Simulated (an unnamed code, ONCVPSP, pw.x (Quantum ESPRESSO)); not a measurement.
**Equation-of-state test of one ONCV potential (germanium)**

- Element: Ge
- Generator: ONCVPSP 4.0.1.1 (patched build)
- Type: optimised norm-conserving Vanderbilt (ONCV)
- Functional: LDA (Perdew-Wang 92)
- Relativity: scalar-relativistic
- Frozen core: [Ar] 3d10
- Valence charge: 4
- Reference configuration: 4s2 4p2
- Partial waves: 4s: rc 1.75 bohr, ncon 4, nbas 8, qcut 3.5 1/bohr, 1 projector; 4p: rc 2.15 bohr, ncon 4, nbas 9, qcut 4.3 1/bohr, 2 projectors, debl 2.6 Ha; d scattering state at 0.14 Ha: rc 2.30 bohr, ncon 4, nbas 8, qcut 4.9 1/bohr, 1 projector
- Local potential: polynomial inside 1.40 bohr (lpopt 3, dvloc0 0 Ha)
- Core correction: none

Crystal test: diamond Ge in pw.x 7.5, no spin, 8³ k-points, Fermi–Dirac smearing 0.01 Ry, cutoffs 120/480 Ry. The reference is all-electron LAPW (unnamed code) with the same functional, mesh and smearing; V0 and B0 come from Birch–Murnaghan fits to the pressures at five volumes. Errors are pseudo minus all-electron; Δ is the rms difference of the E(V) curves that follow from these fits, minima aligned, over ±6 % about the mean V0. Mesh and smearing are coarse, so the numbers serve the comparison and aren't converged zero-temperature values; the lattice is a test structure that the element need not adopt.

All-electron: a0 = 5.625 Å (V0 = 22.24 Å³/atom), B0 = 69.8 GPa.

Q: How far does the potential miss the all-electron equation of state?

A: mean pressure error (GPa): -2.13; a0 (Å): 5.567; a0 error (%): -1.02; B0 error (%): +5.4; Δ (meV/atom): 10.6. This is a poor potential for the solid. The generator flags a localised state at positive energy (s at 31 eV).

```
V (Å³/atom)  P all-electron (GPa)  P pseudo (GPa)
     21.111                  4.14            1.66
     21.666                  1.94           -0.34
     22.222                  0.06           -2.05
     22.778                 -1.56           -3.52
     23.333                 -2.98           -4.80
```

Q: At the middle volume, how do free energy and pressure move when the wave cutoff is lowered (ecutrho kept at four times it)?

A:

| cutoff (Ry) | shift of F (meV/atom) | shift of P (GPa) |
| --- | --- | --- |
| 54 | +27.3 | -0.31 |
| 72 | +19.0 | +0.00 |
| 96 | +8.7 | -0.27 |

The run at the middle volume (29 k-points, 7 iterations) took about 60 s on one core of a shared host (Neoverse-N1, 64 threads, 124 GiB, load 61).
